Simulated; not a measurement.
Runs of the program on WS2. Symmetry: P4/mmm, No. 123, tetragonal system. Conventional cell: a = 2.592 Å, b = 2.592 Å, c = 9.234 Å, α = 90.00°, β = 90.00°, γ = 90.00°. W (site symmetry 4/mmm) has 2 S at 2.45 Å and 4 W at 2.59 Å as nearest neighbours. S (site symmetry 4mm) has 1 W at 2.45 Å and 4 S at 2.59 Å as nearest neighbours. The cell was built by a generator and needn't be a form met in nature.

```tsv
task	level	potentials or basis	spin	cell	k mesh	cutoff (eV)	smearing	basis error allowed	mesh quality	gap on the mesh (eV)	pressure (GPa)	relaxed volume (Å³/atom)	largest force (eV/Å)
relaxation of cell and atoms	LDA	all-electron LAPW, scalar-relativistic	off	relaxed	8 × 8 × 2	-	fermi-dirac 0.05 eV	0.002 eV/atom	coarse	-	0.0	(a)	0.01
phonons	PBE	all-electron LAPW, scalar-relativistic	off	as given	10 × 10 × 3	332	fermi-dirac 0.05 eV	0.002 eV/atom	not flagged	none	-	-	0.04
elastic constants	PBE	all-electron LAPW, scalar-relativistic	off	as given	8 × 8 × 2	332	fermi-dirac 0.05 eV	0.002 eV/atom	coarse	none	0.5	-	-
band structure	PBE	all-electron LAPW, relativistic spinors	SOC, no magnetisation	as given	8 × 8 × 2	307	fermi-dirac 0.05 eV	0.002 eV/atom	coarse	-	0.2	-	0.09
relaxation of cell and atoms	PBEsol	all-electron LAPW, scalar-relativistic	off	relaxed	8 × 8 × 2	-	fermi-dirac 0.05 eV	0.002 eV/atom	coarse	-	0.0	18.28	-
density of states	PBE	all-electron PAW datasets made for the crystal	off	as given	10 × 10 × 3	280	fermi-dirac 0.05 eV	-	not flagged	none	0.7	-	0.04
single point	PBE	all-electron LAPW, scalar-relativistic	off	as given	6 × 6 × 2	306	fermi-dirac 0.04 eV	0.002 eV/atom	coarse	none	(b)	-	0.29
electric field gradients	PBE	all-electron PAW datasets made for the crystal	off	as given	10 × 10 × 3	280	fermi-dirac 0.05 eV	-	not flagged	none	0.7	-	0.04
```

**Question.** Estimate the missing entries.

**Answer.** (a) 17.44; (b) -0.7.

Caveats: some runs use coarse meshes; this functional lacks dispersion, which binds the layers, so the pressure and a relaxed spacing across them are unreliable (some runs); the k mesh is thin for a metal, which can move the energy by tens of meV per atom (some runs); a metal's response needs a denser mesh (some runs); the volume moved by over 15 % (some runs); the elastic tensor has a negative eigenvalue, so either the cell is unstable as it stands or the mesh is too thin (some runs); the program warned that the printed levels may be off, so bands, gaps and densities of states are rough (some runs).

A k mesh can miss the band edges, and rows without SOC leave out spin-orbit coupling on W.

A gap of «none» marks a metal or a gap under the smearing width.

The runs don't all hold the same shells in valence.

Cost: 8 timed runs behind this took 7.6 s to 9.4 min of wall time each (median 81 s), on 2 threads of various AMD EPYC and Intel Xeon processors. Among them: PBE single point (3 atoms), 12 s; LDA cell relaxation (3 atoms), 73 s; PBEsol cell relaxation (3 atoms), 89 s; PBE band structure with spin-orbit coupling (3 atoms), 1.8 min; PBE phonon run, 3.6 min; PBE elastic-constant run (3 atoms), 9.4 min. Launch command: `dft run input.yaml --threads 2 --pin off --max-ram 6144MiB --backend cpu --events-out ev --progress --plain --runs-dir out`. Each time covers all that its run computed. The hosts were shared, and the program was a development build.
